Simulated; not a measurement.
Steps from a short run of molecular dynamics on a 2×2×1 supercell (16 atoms) of BiB₂Sb (ordering on zincblende), relaxed with r2SCAN; forces from PBE, 2×2×2 mesh, Fermi-Dirac smearing of 0.146 eV, constant energy and volume (NVE), started at 1700 K. Computed, non-magnetic; the trajectory is short and the cell small, so nothing here is a converged average. The structure comes from a prototype and may be hypothetical.

Cell vectors in Å:
```
7.5864 0.0000 0.0000
0.0000 7.5864 0.0000
0.0000 0.0000 5.3646
```

Q: At 4 fs positions (Å), velocities (Å/fs) and forces (eV/Å) are
```
Sb  0.0018 -0.0167  0.0061    0.0004 -0.0041  0.0015   -0.6077  0.7249  0.0434
B  -0.0022  1.9813  4.1369   -0.0004  0.0196  0.0119    0.0798 -1.2785 -0.5839
Bi  1.8947  1.9156  2.6803   -0.0005  0.0048 -0.0005   -0.2280 -0.0322 -0.1994
B   1.8844 -0.0299  1.2360   -0.0031 -0.0071 -0.0098   -0.0738  0.3123  0.5130
Sb  0.0018  3.7784  0.0032    0.0004 -0.0036  0.0008   -0.3889  1.0934  0.0711
B  -0.0523  5.7256  4.0939   -0.0123  0.0083  0.0017    0.5984 -0.4976 -0.0669
Bi  1.8941  5.6873  2.6635   -0.0006 -0.0006 -0.0047   -0.3187  0.1714  0.2665
B   1.8549  3.8443  1.2378   -0.0097  0.0122 -0.0097    0.5946 -0.4604  0.2532
Sb  3.7710  0.0007  0.0229   -0.0056  0.0002  0.0057    0.0583  0.1650 -0.6178
B   3.7447  1.9529  4.1234   -0.0115  0.0130  0.0087    0.5019 -0.8486 -0.3959
Bi  5.7045  1.8970  2.6914    0.0036  0.0001  0.0023   -0.3970  0.6527  0.2309
B   5.6215  0.0383  1.3085   -0.0162  0.0090  0.0073    0.7122 -0.4351 -0.2584
Sb  3.8039  3.7752 -0.0111    0.0026 -0.0044 -0.0028   -0.5030  0.9897  0.1036
B   3.7887  5.7115  4.0406   -0.0011  0.0051 -0.0109    0.0320 -0.2335  0.5151
Bi  5.6970  5.6844  2.6838    0.0018 -0.0013  0.0004   -0.3177  0.4057 -0.1756
B   5.6712  3.8635  1.2384   -0.0043  0.0166 -0.0095    0.2578 -0.7291  0.3010
```
Where are the atoms one step (1 fs) later, and what forces do they feel?

A:
```
Sb  0.0021 -0.0208  0.0076   -0.7370  0.8875  0.0512
B  -0.0026  2.0004  4.1485    0.0934 -1.6178 -0.7827
Bi  1.8941  1.9204  2.6798   -0.2770 -0.0354 -0.2301
B   1.8813 -0.0368  1.2264   -0.0910  0.3709  0.6406
Sb  0.0022  3.7749  0.0040   -0.4912  1.3843  0.1249
B  -0.0643  5.7336  4.0956    0.7307 -0.6101 -0.0958
Bi  1.8935  5.6867  2.6589   -0.3849  0.2101  0.3288
B   1.8454  3.8563  1.2282    0.7429 -0.5536  0.3302
Sb  3.7654  0.0009  0.0285    0.0817  0.1971 -0.7643
B   3.7334  1.9655  4.1319    0.5998 -1.0724 -0.5211
Bi  5.7081  1.8971  2.6936   -0.4758  0.7902  0.2903
B   5.6056  0.0471  1.3157    0.8598 -0.5372 -0.2923
Sb  3.8065  3.7708 -0.0139   -0.6142  1.2372  0.1547
B   3.7877  5.7165  4.0300    0.0377 -0.2778  0.6113
Bi  5.6988  5.6831  2.6842   -0.3957  0.4983 -0.2153
B   5.6670  3.8798  1.2290    0.3210 -0.8712  0.3694
```
The temperature goes from 1545.2 to 1463.4 K.

Q: At 10 fs positions (Å), velocities (Å/fs) and forces (eV/Å) are
```
Sb  0.0029 -0.0399  0.0153   -0.0001 -0.0036  0.0015   -1.2450  1.5121  0.0488
B  -0.0032  2.0683  4.1925    0.0002  0.0076  0.0056    0.1403 -3.0712 -1.6920
Bi  1.8914  1.9441  2.6771   -0.0006  0.0047 -0.0006   -0.4523 -0.0665 -0.3183
B   1.8640 -0.0656  1.1890   -0.0038 -0.0046 -0.0053   -0.1438  0.5758  1.1372
Sb  0.0035  3.7593  0.0083    0.0001 -0.0027  0.0009   -0.9324  2.6548  0.4389
B  -0.1128  5.7642  4.1024   -0.0072  0.0040  0.0010    1.2459 -1.0592 -0.1969
Bi  1.8900  5.6838  2.6358   -0.0008 -0.0005 -0.0045   -0.6126  0.3751  0.6319
B   1.8107  3.9074  1.1859   -0.0043  0.0084 -0.0072    1.3629 -0.8958  0.6457
Sb  3.7378  0.0022  0.0555   -0.0055  0.0003  0.0052    0.2451  0.2913 -1.3901
B   3.6865  2.0107  4.1654   -0.0075  0.0051  0.0047    0.9245 -2.0545 -1.0734
Bi  5.7259  1.8985  2.7053    0.0035  0.0004  0.0024   -0.7782  1.2791  0.5033
B   5.5401  0.0825  1.3474   -0.0103  0.0052  0.0055    1.3881 -0.9359 -0.3979
Sb  3.8185  3.7509 -0.0274    0.0022 -0.0036 -0.0026   -1.0238  2.3217  0.4562
B   3.7830  5.7372  3.9864   -0.0008  0.0033 -0.0068    0.0520 -0.4378  0.9697
Bi  5.7072  5.6769  2.6859    0.0016 -0.0011  0.0003   -0.7469  0.8727 -0.3711
B   5.6513  3.9476  1.1881   -0.0020  0.0108 -0.0070    0.5762 -1.3615  0.6081
```
Where are the atoms one step (1 fs) later, and what forces do they feel?

A:
```
Sb  0.0027 -0.0434  0.0168   -1.3209  1.5921  0.0376
B  -0.0030  2.0746  4.1974    0.1484 -3.2412 -1.7986
Bi  1.8908  1.9489  2.6766   -0.4721 -0.0828 -0.3310
B   1.8602 -0.0700  1.1843   -0.1454  0.6068  1.2055
Sb  0.0035  3.7567  0.0093   -0.9907  2.8108  0.4700
B  -0.1195  5.7677  4.1033    1.3169 -1.1217 -0.2077
Bi  1.8892  5.6833  2.6313   -0.6350  0.4015  0.6943
B   1.8070  3.9154  1.1790    1.4446 -0.9443  0.6851
Sb  3.7324  0.0025  0.0606    0.2860  0.2952 -1.4868
B   3.6794  2.0148  4.1696    0.9639 -2.1846 -1.1447
Bi  5.7294  1.8990  2.7077   -0.8271  1.3315  0.5203
B   5.5304  0.0873  1.3527    1.4512 -0.9860 -0.4114
Sb  3.8207  3.7474 -0.0300   -1.0750  2.4772  0.5033
B   3.7822  5.7403  3.9801    0.0521 -0.4598  1.0152
Bi  5.7089  5.6757  2.6862   -0.8056  0.9267 -0.3912
B   5.6495  3.9578  1.1815    0.6088 -1.4214  0.6400
```
The temperature goes from 961.4 to 873.0 K.

Q: At 18 fs the positions in Å are
```
Sb  -0.001  -0.064   0.028
B    0.003   2.036   4.186
Bi   1.886   1.982   2.672
B    1.830  -0.084   1.183
Sb   0.002   3.745   0.017
B   -0.131   5.763   4.104
Bi   1.883   5.680   2.601
B    1.819   3.946   1.148
Sb   3.695   0.005   0.093
B    3.655   1.987   4.169
Bi   5.752   1.904   2.725
B    5.500   0.095   1.379
Sb   3.834   3.729  -0.047
B    3.778   5.750   3.962
Bi   5.719   5.669   2.688
B    5.653   3.992   1.152
```
What are the forces, and how far does the free energy (smearing included) lie above that of step 0, with the atoms on their sites?

A: 119.2 meV an atom; forces in eV/Å:
```
Sb  -1.629   1.678  -0.149
B    0.223  -2.627  -1.272
Bi  -0.461  -0.358  -0.442
B   -0.070   0.843   1.363
Sb  -0.917   2.401  -0.027
B    1.493  -1.261  -0.204
Bi  -0.567   0.509   1.184
B    1.428  -1.166   0.649
Sb   0.630   0.152  -1.833
B    1.145  -2.012  -1.011
Bi  -1.168   1.252   0.338
B    1.529  -1.006  -0.506
Sb  -1.200   2.612   0.427
B    0.022  -0.541   1.091
Bi  -1.060   1.100  -0.392
B    0.602  -1.576   0.784
```

Q: At 24 fs the positions in Å are
```
Sb  -0.010  -0.077   0.036
B    0.015   1.913   4.133
Bi   1.881   2.009   2.667
B    1.802  -0.066   1.229
Sb  -0.003   3.743   0.023
B   -0.090   5.715   4.098
Bi   1.876   5.678   2.576
B    1.877   3.933   1.144
Sb   3.665   0.008   0.115
B    3.674   1.895   4.134
Bi   5.770   1.910   2.741
B    5.527   0.068   1.384
Sb   3.841   3.721  -0.061
B    3.775   5.739   3.984
Bi   5.726   5.665   2.688
B    5.676   3.967   1.154
```
What are the forces, and how far does the free energy (smearing included) lie above that of step 0, with the atoms on their sites?

A: 81.0 meV an atom; forces in eV/Å:
```
Sb  -1.527   1.151  -0.376
B    0.281  -0.738   0.080
Bi  -0.219  -0.774  -0.467
B    0.056   1.057   1.030
Sb  -0.215   0.968  -0.809
B    1.178  -0.949  -0.136
Bi  -0.239   0.448   1.608
B    0.680  -1.135   0.365
Sb   0.951  -0.206  -1.684
B    1.105  -0.713  -0.378
Bi  -1.450   0.699  -0.175
B    1.165  -0.612  -0.595
Sb  -0.967   1.731  -0.012
B   -0.031  -0.505   0.851
Bi  -1.031   0.985  -0.183
B    0.264  -1.405   0.881
```

Q: At 26 fs the positions in Å are
```
Sb  -0.014  -0.080   0.039
B    0.021   1.864   4.114
Bi   1.879   2.018   2.666
B    1.793  -0.053   1.252
Sb  -0.004   3.743   0.025
B   -0.068   5.692   4.095
Bi   1.874   5.678   2.569
B    1.903   3.920   1.146
Sb   3.655   0.009   0.121
B    3.688   1.857   4.119
Bi   5.776   1.913   2.746
B    5.545   0.054   1.382
Sb   3.843   3.719  -0.065
B    3.773   5.732   3.998
Bi   5.728   5.665   2.688
B    5.687   3.948   1.160
```
What are the forces, and how far does the free energy (smearing included) lie above that of step 0, with the atoms on their sites?

A: 69.5 meV an atom; forces in eV/Å:
```
Sb  -1.401   0.892  -0.436
B    0.282  -0.159   0.432
Bi  -0.090  -0.921  -0.410
B    0.093   1.084   0.832
Sb   0.077   0.539  -0.968
B    0.979  -0.767  -0.112
Bi  -0.092   0.392   1.715
B    0.351  -1.046   0.284
Sb   1.050  -0.355  -1.565
B    1.005  -0.233  -0.204
Bi  -1.504   0.465  -0.374
B    0.972  -0.427  -0.608
Sb  -0.806   1.391  -0.139
B   -0.046  -0.464   0.719
Bi  -0.977   0.903  -0.078
B    0.106  -1.291   0.911
```

Q: At 28 fs positions (Å), velocities (Å/fs) and forces (eV/Å) are
```
Sb -0.0178 -0.0834  0.0418   -0.0022 -0.0015  0.0013   -1.2269  0.6127 -0.4795
B   0.0285  1.8141  4.0960    0.0038 -0.0247 -0.0083    0.2667  0.3525  0.6876
Bi  1.8773  2.0272  2.6638   -0.0009  0.0043 -0.0009    0.0547 -1.0613 -0.3052
B   1.7838 -0.0366  1.2780   -0.0043  0.0094  0.0136    0.1230  1.0647  0.5980
Sb -0.0061  3.7428  0.0264   -0.0008  0.0001  0.0006    0.3613  0.1601 -1.0594
B  -0.0414  5.6665  4.0911    0.0138 -0.0135 -0.0019    0.7410 -0.5549 -0.0900
Bi  1.8719  5.6776  2.5618   -0.0011 -0.0002 -0.0035    0.0680  0.3228  1.7926
B   1.9301  3.9035  1.1487    0.0136 -0.0091  0.0016    0.0118 -0.9085  0.2188
Sb  3.6460  0.0100  0.1268   -0.0045  0.0004  0.0028    1.1419 -0.5080 -1.4277
B   3.7060  1.8184  4.1031    0.0097 -0.0193 -0.0081    0.8571  0.2151 -0.0729
Bi  5.7806  1.9152  2.7510    0.0025  0.0013  0.0025   -1.5189  0.2222 -0.5620
B   5.5658  0.0378  1.3772    0.0114 -0.0081 -0.0028    0.7498 -0.2302 -0.6021
Sb  3.8442  3.7182 -0.0694    0.0007 -0.0004 -0.0022   -0.6098  1.0635 -0.2321
B   3.7721  5.7228  4.0148   -0.0007 -0.0048  0.0088   -0.0567 -0.4048  0.5667
Bi  5.7293  5.6638  2.6886    0.0008 -0.0003  0.0001   -0.9078  0.8027  0.0396
B   5.6974  3.9252  1.1701    0.0053 -0.0127  0.0058   -0.0551 -1.1487  0.9276
```
Where are the atoms one step (1 fs) later, and what forces do they feel?

A:
```
Sb -0.0200 -0.0849  0.0430   -1.1223  0.4685 -0.4941
B   0.0325  1.7895  4.0880    0.2518  0.5836  0.7768
Bi  1.8764  2.0316  2.6629    0.1316 -1.1273 -0.2331
B   1.7795 -0.0267  1.2919    0.1349  1.0331  0.4697
Sb -0.0069  3.7429  0.0270    0.4944 -0.0117 -1.0799
B  -0.0272  5.6528  4.0892    0.6093 -0.4394 -0.0788
Bi  1.8708  5.6775  2.5583    0.1510  0.2852  1.8182
B   1.9437  3.8940  1.1503   -0.1565 -0.8209  0.1912
Sb  3.6415  0.0103  0.1295    1.1855 -0.5826 -1.3549
B   3.7161  1.7992  4.0950    0.7662  0.4223 -0.0226
Bi  5.7831  1.9165  2.7535   -1.5093  0.0984 -0.6482
B   5.5775  0.0296  1.3741    0.6274 -0.1305 -0.5911
Sb  3.8449  3.7178 -0.0717   -0.5013  0.9059 -0.2641
B   3.7714  5.7178  4.0239   -0.0604 -0.3664  0.4842
Bi  5.7301  5.6635  2.6886   -0.8691  0.7468  0.1008
B   5.7027  3.9120  1.1763   -0.1332 -1.0651  0.9259
```
The temperature goes from 1194.1 to 1214.4 K.

The PBE dynamics run behind this (16 atoms in its input) took 2.1 min of wall time on 4 threads (processor not recorded). The command was `dft run input.yaml --threads 4 --pin off --max-ram 3686MiB --backend cpu --events-out ev --progress --plain --runs-dir out`. The program was a development build.
